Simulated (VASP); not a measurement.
Set up this calculation in VASP 6.6.1, as the native input.

```yaml
Task: single point
Functional: PBE
Potentials_or_basis: VASP PAW PBE potentials, release 64 (Ge_d, N)
Cutoff: 520 eV
k_mesh: 6 × 6 × 4
Occupations: gaussian, width 0.1 eV
Spin: no spin polarisation
Dipole_correction: no
Further_INCAR_settings: ALGO = Normal; EDIFF = 1e-07; NBANDS = 34
```

The structure of Ge3N2 lies in POSCAR:

```
Ge3N2
1.0
    3.4306975695      0.0000000000      0.0000000000
    0.0000000000      3.4306975695      0.0000000000
    0.0000000000      0.0000000000      6.1943821478
Ge N
3 2
Direct
    0.0000000000      0.0000000000      0.0000000000
    0.5000000000      0.5000000000      0.5000000000
    0.0000000000      0.0000000000      0.5000000000
    0.5000000000      0.0000000000      0.8396651807
    0.0000000000      0.5000000000      0.1603348193
```

The cell was built by a generator and needn't be a form met in nature.

The cell isn't the ideal one: ordered vacancies on the cation sites of antifluorite (P-4m2, No. 115).

The input as run:

INCAR

```
SYSTEM = Ge3N2
PREC = Accurate
ENCUT = 520
EDIFF = 1E-7
ISMEAR = 0
SIGMA = 0.1
LREAL = .FALSE.
LASPH = .TRUE.
NELM = 100
ALGO = Normal
ISIF = 2
LWAVE = .FALSE.
LCHARG = .FALSE.
GGA = PE
NBANDS = 34
```

KPOINTS

```
regular mesh
0
G
  6 6 4
  0 0 0
```

Potentials or basis: VASP PAW PBE potentials, release 64 (Ge_d, N).

Run with:

```console
$ cat potpaw_PBE.64/Ge_d/POTCAR potpaw_PBE.64/N/POTCAR > POTCAR
$ mpirun -np 1 vasp_std > vasp.out
```

It gave:

```yaml
Pressure: 0.0 GPa
Largest_force: 0.016 eV/Å
Band_gap_on_the_k_mesh: none (metal or under the smearing width)
```

Wall time 36 s on 1 thread of Intel(R) Xeon(R) 6975P-C (Granite Rapids), with other jobs on the host, peak memory 0.21 GiB.
